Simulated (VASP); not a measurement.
Here is a VASP 6.6.1 calculation.

INCAR

```
PREC = Accurate
ENCUT = 520
EDIFF = 1E-6
ISMEAR = 0
SIGMA = 0.03
LREAL = False
LASPH = True
NELM = 60
ALGO = Normal
ISIF = 2
LWAVE = False
LCHARG = True
LDIPOL = True
IDIPOL = 3
DIPOL = 0.5 0.5 0.500
METAGGA = R2SCAN
LMIXTAU = True
LVHAR = True
LVACPOTAV = True
KPAR = 4
```

KPOINTS

```
Automatic mesh
0
Gamma
  8 6 1
```

The input POSCAR:

```
CaO                                     
1.0
    3.3995006900      0.0000000000      0.0000000000
    0.0000000000      4.8076200000      0.0000000000
    0.0000000000      0.0000000000     20.7989603400
  Ca              O             
     5     5
Direct
     0.0000000000000000    0.0000000000000000    0.3414145142791323
     0.5000000000000000    0.5000000000000000    0.4157022748880614
     0.0000000000000000    0.0000000000000000    0.5000024200000013
     0.5000000000000000    0.5000000000000000    0.5843025551119403
     0.0000000000000000    0.0000000000000000    0.6585854857208677
     0.0000000000000000    0.5000000000000000    0.3426938315507547
     0.5000000000000000    0.0000000000000000    0.4153062038236261
     0.0000000000000000    0.5000000000000000    0.5000024200000013
     0.5000000000000000    0.0000000000000000    0.5846986261763758
     0.0000000000000000    0.5000000000000000    0.6573061684492453
```

Potentials or basis: VASP PAW PBE potentials, release 64 (Ca_sv, O).

Launch:

```console
$ cat potpaw_PBE.64/Ca_sv/POTCAR potpaw_PBE.64/O/POTCAR > POTCAR
$ mpirun -np 4 vasp_std > vasp.out
```

Problem. What does it give for the ionisation potential of the upper face?

Solution. 3.62 eV.

Problem. Estimate the largest force.

Solution. 0.007 eV/Å.

Problem. Estimate the band gap on the k mesh.

Solution. 2.44 eV, direct.

Forces on the atoms (eV/Å):
```
Ca   0.000  0.000  0.007
Ca   0.000  0.000 -0.001
Ca   0.000  0.000  0.000
Ca   0.000  0.000  0.001
Ca   0.000  0.000 -0.007
O    0.000  0.000 -0.006
O    0.000  0.000 -0.005
O    0.000  0.000  0.000
O    0.000  0.000  0.005
O    0.000  0.000  0.006
```

Caveat: the PAW data sets were made with another functional, which shifts forces and pressure a little. r2SCAN opens gaps a little over a GGA but as a rule still falls short of measured ones.

The VASP run behind this needed 8.7 min of wall time on 4 MPI ranks of Intel Xeon 6975P-C (Granite Rapids). The host was shared, so the time is rough.
